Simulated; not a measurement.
Input

```yaml
crystal:
  lattice:
    - [14.0, 0.0, 0.0]
    - [0.0, 14.4, 0.0]
    - [0.0, 0.0, 14.8]
  atoms:
    - { symbol: Ca, position: [0.5, 0.5, 0.5], spin: 0.01 }
  symmetry: { detect: false, time_reversal: true }
hamiltonian:
  xc: lda
  pseudopotentials:
    kind: paw
    paw:
      Ca: "pseudopotentials/Ca.paw"
basis:
  ecutwfc: 420
  fft_grid_basis: typed
kpoints:
  mp_grid: { grid: [1, 1, 1], shift: [0, 0, 0] }
magnetization:
  spin_polarized: true
scf:
  occupations: { method: fermi_dirac, width: 0.01 }
output:
  write_density: true
  write_potential: true
  elf: true
  volumetric_format: npy
```

and its output:

```
Warning: the record states the generating functional pbe (its physics header spells it `PBE`), which answers neither for hamiltonian.xc's functional nor for the lda family's — results may be inconsistent (PPs are generated against a specific XC)
Engine: dft, aarch64-unknown-linux-gnu
Pseudopotentials: kind: paw
Pseudopotential: Ca, paw, valence charge 10, recommended cutoff 420 eV (normal) 
Functional definition: SPW92
  exchange = slater_x
  correlation = pw_c
Crystal: 1 atoms, lattice volume = 2983.680 Å³
Basis set: ecut = 420 eV, 58327 PW (Γ)
Bands: 10, of which v1, the nominal top of the filled ones, is band 5 counted from 1 (4 counted from 0)
Symmetry: 1 space group operations
k-points: 1
Non-local potential: Ca, projectors of the file, l = 0: 3, l = 1: 2, l = 2: 2
PAW form: soft (Blöchl's): semilocal exchange-correlation on the pseudo side does not see the compensation charge
PAW frozen core: Ca, regenerated for the run's functional, and the local potential with it (the file was generated under x = pbe(κ = 0.804, μ = 0.2195149727645171), c = pbe(β = 0.06672455060314922))
PAW one-centre angular grid: Ca, 110 points (default); XC on 64 Gauss nodes
Initial density: superposition of atomic densities (neutral atoms: chi_scale 0, normalization atom)
Starting moments: Σ|m| = 0.01 μB on 1 of 1 site
Initial wavefunctions: pseudopotential atomic-orbital guess
Functional: x = slater, c = lda
iter 1 solved again at ethr=2.82e-5 eV; its pass at ethr=3.10e-3 eV (dr2=2.82e-3 eV) is discarded
SCF iter   1: F=—  HF=-1770.402917 eV  |F-HF|=—  |Δ(HF+E_count)|=         —  Δρ=2.41e-4 (↑2.41e-4 ↓2.01e-4)  dr2=3.08e-3  dr2_m=5.00e-5  M=0.000 μB ∫|m|=0.001 μB  β_m=0.30  ethr=2.82e-5  ⟨swp⟩=2.0  Hψ=246  notcnv=0
spin=Collinear: Resta preconditioning applied to the charge; magnetization (m = ρ↑ − ρ↓) channel mixes plain (no charge-response kernel on spin).
SCF iter   2: F=—  HF=-1770.403251 eV  |F-HF|=—  |Δ(HF+E_count)|=   3.35e-4  Δρ=1.60e-4 (↑1.60e-4 ↓1.39e-4)  dr2=1.31e-3  dr2_m=2.40e-5  M=0.000 μB ∫|m|=0.000 μB  β_m=0.30  ethr=2.82e-5  ⟨swp⟩=2.5  Hψ=34  notcnv=0
SCF iter   3: F=—  HF=-1770.403399 eV  |F-HF|=—  |Δ(HF+E_count)|=   1.48e-4  Δρ=4.59e-5 (↑2.94e-5 ↓4.59e-5)  dr2=6.25e-5  dr2_m=1.27e-5  M=0.000 μB ∫|m|=0.000 μB  β_m=0.30  ethr=1.31e-5  ⟨swp⟩=3.5  Hψ=49  notcnv=0
SCF iter   4: F=—  HF=-1770.403373 eV  |F-HF|=—  |Δ(HF+E_count)|=   2.56e-5  Δρ=1.72e-5 (↑1.72e-5 ↓1.33e-5)  dr2=5.49e-7  dr2_m=6.26e-6  M=0.000 μB ∫|m|=0.000 μB  β_m=0.30  ethr=6.25e-7  ⟨swp⟩=2.0  Hψ=39  notcnv=0
SCF iter   5: F=—  HF=-1770.403374 eV  |F-HF|=—  |Δ(HF+E_count)|=   9.01e-7  Δρ=1.07e-5 (↑1.07e-5 ↓1.07e-5)  dr2=3.00e-8  dr2_m=3.10e-6  M=0.000 μB ∫|m|=0.000 μB  β_m=0.30  ethr=1.00e-9  ⟨swp⟩=6.0  Hψ=95  notcnv=0
SCF iter   6: F=—  HF=-1770.403375 eV  |F-HF|=—  |Δ(HF+E_count)|=   7.16e-7  Δρ=7.63e-6 (↑7.63e-6 ↓7.47e-6)  dr2=1.62e-9  dr2_m=1.56e-6  M=0.000 μB ∫|m|=0.000 μB  β_m=0.30  ethr=3.00e-10  ⟨swp⟩=2.5  Hψ=39  notcnv=0
Mixer restart at iter 6: flushing history
...
WARN: The output density's exchange-correlation potential varies sharply where the density is thin. Do not read a vacuum level from v_tot or v_xc, or from such a field of the output density. On a cell that repeats whose density bears no net charge and no dipole along the vacuum's axis use v_es (v_loc + v_h of the components); under efield.dipole_correction with no amplitude use v_es + v_field, which holds any external_charges[].barrier, or the levels of the report's work_function block, which leave it out; under a non-zero efield.amplitude the vacuum is tilted and has no level; on a cell that repeats and bears such a dipole with no correction it is tilted too, and efield.dipole_correction with no amplitude gives each side of its ramp a level where efield: is served; in a cell that repeats whose density bears a net charge (total_charge, or a fill off its count) it is curved and has none; of a slab under crystal.periodic whose density bears no net charge use v_es, which has a level on each side, short of where the two are joined; of another it falls or rises all the way out and has none; of a slab beside external_charges read slab_vacuum_level instead, which it has where they leave it neutral. The grid or the basis barely resolves most such structure, and the values can differ between equally converged runs; as a rule a tighter scf.convergence.dr2_threshold does not remove it. Where the density itself ripples (under the LDA too) a higher basis.ecutwfc lessens it. The files hold the spikes' plane waves up to the density's cutoff. Files: v_tot_of_output_density and the like, and their columns of v_z.tsv (output.write_potential); v_xc_of_output_density and the like, and their columns of v_comp_z.tsv (output.write_potential_components). Measured: with its Gaussian average of σ = 0.25 Å subtracted twice, the exchange-correlation potential is over 0.1 eV at 2 of the grid points where the equally averaged density (valence and model cores) is under 1e-3 e/Å³, and 0.111 eV at the most among them, at an averaged density of 8.8e-7 e/Å³. The input density's (outcome.potential() and, of a run that writes arrays, v_tot and v_xc) is over 0.1 eV, so measured, at 2 points of its own thin density, 0.111 eV at the most. See output.write_potential in the manual, Limitations
SCF converged after 9 iterations
Magnetization: 0.0000 μB (5.0000 up, 5.0000 down)
Absolute magnetization: 0.0000 μB (∫|ρ↑−ρ↓|, with the PAW one-centre terms)
Spin contamination: 0.0000 ħ² per cell (⟨S²⟩ above its minimum at these occupations)
Per-site moments (μB) at R_I (Å): [(1.827068418862741e-10, 5.775)]
Free energy (F): -1770.403375 eV
Harris-Foulkes:  -1770.403375 eV  (|F-HF|=4.55e-13)
Internal energy: -1770.403375 eV  (E = F + TS)
E sigma→0 (E₀):  -1770.403375 eV
Fermi energy:    -2.866460 eV
--- Per-component energies (eV) ---
  E_band       = -267.931271
  E_kinetic    = 269.757276
  E_local      = -1663.821354  (includes V_loc(G=0)·N_el)
  E_nonlocal   = 67.267912
  E_hartree    = 644.126317
  E_xc         = -130.333344
  E_vxc        = -163.606034  (∫ρ·V_xc dr)
  E_paw        = -815.896765  (= ΣΔE_a)
  E_vpaw       = -65.781719  (= ΣTr[D̂ρ^β])
  E_aug_tail   = -0.000005  (compensation charges beyond the density's cutoff)
  E_ewald      = -141.786580
  E_core_change = 0.283166  (= ΣΔE_core)
  E_smearing   = -0.000000  (= −TS)
  E_closure    = -0.000000  (closes the sum)
  Σ components = -1770.403375   (vs F -1770.403375, Δ=0.00e0)
--- Band table (eV) ---
  k-point 0 ↑: bands = ["-46.6941", "-27.8498", "-27.8498", "-27.8498", "-3.7222", "-1.9948", "-1.9947", "-1.9945", "-1.9945", "-1.9944"]
  k-point 0 ↓: bands = ["-46.6941", "-27.8498", "-27.8498", "-27.8498", "-3.7222", "-1.9948", "-1.9947", "-1.9945", "-1.9945", "-1.9944"]
```

Command:

```sh
dft run input.yaml --threads 4 --pin off --max-ram 8192MiB --backend cpu --events-out ev --progress --plain --runs-dir out
```

On 4 threads of Arm Neoverse V2 (shared host) this took about 7.5 s of wall time and 27 s of CPU time, with 1.2 GiB at the peak.
